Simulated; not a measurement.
Structure optimisation: nickel, omega (AlB2-type)

Computed with DFT, RPBE, plane waves (420 eV) with PAW, scalar-relativistic. The PAW files were generated under PBE, with cores re-solved for the functional.

k-point mesh 9×9×13, Fermi-Dirac smearing 0.1 eV, no spin polarisation. Cell and atoms relax.

Starting structure:

```yaml
crystal:
  lattice:
    - [3.9540713024, 0.0, 0.0]
    - [-1.9770356512, 3.4243261962, 0.0]
    - [0.0, 0.0, 2.4238457083]
  atoms:
    - { symbol: Ni, position: [0.0, 0.0, 0.0] }
    - { symbol: Ni, position: [0.3333333333, 0.6666666667, 0.5] }
    - { symbol: Ni, position: [0.6666666667, 0.3333333333, 0.5] }
hamiltonian:
  xc: rpbe
  pseudopotentials:
    kind: paw
    paw:
      Ni: "pseudopotentials/Ni.paw"
basis:
  ecutwfc: 420
  fft_grid_basis: typed
kpoints:
  mp_grid: { grid: [9, 9, 13], shift: [0, 0, 0] }
magnetization:
  spin_polarized: false
scf:
  occupations: { method: fermi_dirac, width: 0.1 }
relax:
  max_steps: 60
  f_tol: 0.01
  cell: {}
```

Q: What cell does the relaxation end in?

A: P6/mmm with a = 4.032 Å, c = 2.427 Å (c/a = 0.602); 11.39 Å³ per atom against 10.94 at the start (4.1 %).

Q: How much energy does the relaxation gain?

A: 13.1 meV per atom.

Path of the relaxation (the plane waves are chosen anew near the end, which can shift the energy a little):

| step | E − E(final) (meV/atom) | V (Å³/atom) | P (GPa) | max force (eV/Å) |
| --- | --- | --- | --- | --- |
| 0 | 13.11 | 10.940 | 7.87 | 0.000 |
| 1 | 3.62 | 11.159 | 3.79 | 0.000 |
| 2 | 0.21 | 11.372 | 0.28 | 0.000 |
| 3 | 0.19 | 11.390 | 0.00 | 0.000 |
| 4 | 0.00 | 11.390 | -0.04 | 0.000 |

Spin polarisation is off here; a magnetic state may lie lower.

The RPBE relaxation behind this (3 atoms in its input) took 13 s (wall time) on 2 threads (processor not recorded). The program was a development build.
